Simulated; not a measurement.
What DFT gives for NaTlS$_{2}$

```
CELL_PARAMETERS angstrom
1.81180 3.13813 0.00000
-1.81180 3.13813 0.00000
0.00000 -2.09209 7.58798
ATOMIC_POSITIONS crystal
Tl 0.00000 0.00000 0.00000
S 0.61000 0.61000 0.83000
Na 0.83000 0.83000 0.49000
S 0.40000 0.40000 0.20000
```

Level: r2SCAN, no spin polarisation; 500 eV; 8×8×8 Γ-centred mesh; fermi-dirac occupations (width 0.0466 eV); the program, fixed geometry.

Task: Which element gives electrons and which takes them?

Result: Bader charges in e: Na +0.86, Tl +1.11, S -1.04 to -0.94. In the mean Tl gives up most and S takes most.

Task: What is the character of the valence top and the conduction bottom?

Result: Within 0.7 eV of the edges, the states project mainly on S p (92 %) below the gap and on Tl s (32 %), S p (31 %) and Na s (19 %) above it.

Task: Is the cell too large or too small?

Result: The pressure is 13.8 GPa (compression positive), so with the atoms held at these fractions the cell would first expand; the forces are large, so a full relaxation may end otherwise. The principal stresses 5.7, 17.9, 17.9 GPa differ, so its shape would change too.

Task: What is the band gap?

Result: The gap is 0.97 eV, direct at the points sampled.

Task: What is the formation energy?

Result: -0.33 eV an atom against the elements' usual phases (free molecules for gases, crystals otherwise, with no correction for O₂ or N₂), so it is bound against them; other compounds may still compete. Relaxing would lower it.

Task: Describe some of the short contacts.

Result: Tl–S at 2.46 Å: least valence density 0.55 e/Å³ and ELF 0.35 there. Na–S at 3.04 Å: least valence density 0.06 e/Å³ and ELF 0.03 there, a closed-shell (ionic or weak) contact. Both are smooth PAW fields, read partly inside the augmentation spheres.

Task: Where is the largest force?

Result: The largest is on S2: 3.72 eV/Å, components (0.00, 0.00, -3.72). It makes 122° with the line to a nearest neighbour, Tl1 at 2.46 Å.

Origin: a known structure type with other elements, at an estimated volume, so it need not be a known compound. Caveats: no spin-orbit coupling, which can shift this gap by tenths of an eV; atoms or cell far from equilibrium.

Cost: the run behind this (4 atoms in its input) took 75 s of wall time on one thread of Arm Neoverse V2, with a peak memory of 0.65 GiB. The command was `dft run input.yaml --threads 1 --pin off --max-ram 2560MiB --backend cpu --events-out ev --progress --plain --runs-dir out`. The host was shared with other jobs. The program was a development build.
